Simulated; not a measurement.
System: PbSe$_{2}$ (parent space group No. 140, strained and rattled), 6 atoms in the cell.

The calculation used a development build, HSE06, plane waves, PAW datasets (generated hard set).

Cutoff 700 eV; exchange singularity: Wigner-Seitz; k-mesh 3×2×2 Γ-centred; Fermi–Dirac smearing of 0.15 eV; no spin polarisation; no spin–orbit coupling.

```yaml
crystal:
  lattice:
    - [3.23452, 3.23025, -3.89458]
    - [-3.18811, 3.26395, 3.96107]
    - [3.13060, -3.18384, 3.84685]
  atoms:
    - { symbol: Pb, position: [0.44752, 0.33148, 0.12837] }
    - { symbol: Pb, position: [0.43143, 0.82177, 0.63560] }
    - { symbol: Se, position: [0.16715, 0.69119, 0.97738] }
    - { symbol: Se, position: [0.67203, 0.45142, 0.73182] }
    - { symbol: Se, position: [0.93120, 0.93590, 0.52375] }
    - { symbol: Se, position: [0.93620, 0.19944, 0.24449] }
```
Lattice in Å, positions in fractions of it.

Forces on the other atoms:

```csv
atom,Fx (eV/Å),Fy (eV/Å),Fz (eV/Å)
Pb2,-0.086,0.060,-0.062
Se3,1.203,0.768,0.122
Se4,-0.640,-0.927,0.020
Se5,-0.872,0.881,-0.170
```

Q: What forces (eV/Å) act on Se6 and Pb1, and what is the pressure?

A: Se6: (0.410, -0.598, 0.059); Pb1: (-0.015, -0.184, 0.030). The pressure is 1.64 GPa.

The stress includes the program's correction for the finite plane-wave basis.

The k-mesh is coarse, so these values belong to this mesh and can lie far from the converged ones. Spin–orbit coupling is left out, which matters for 6p elements such as Tl, Pb and Bi. Potentials made with PBE were used with another functional.
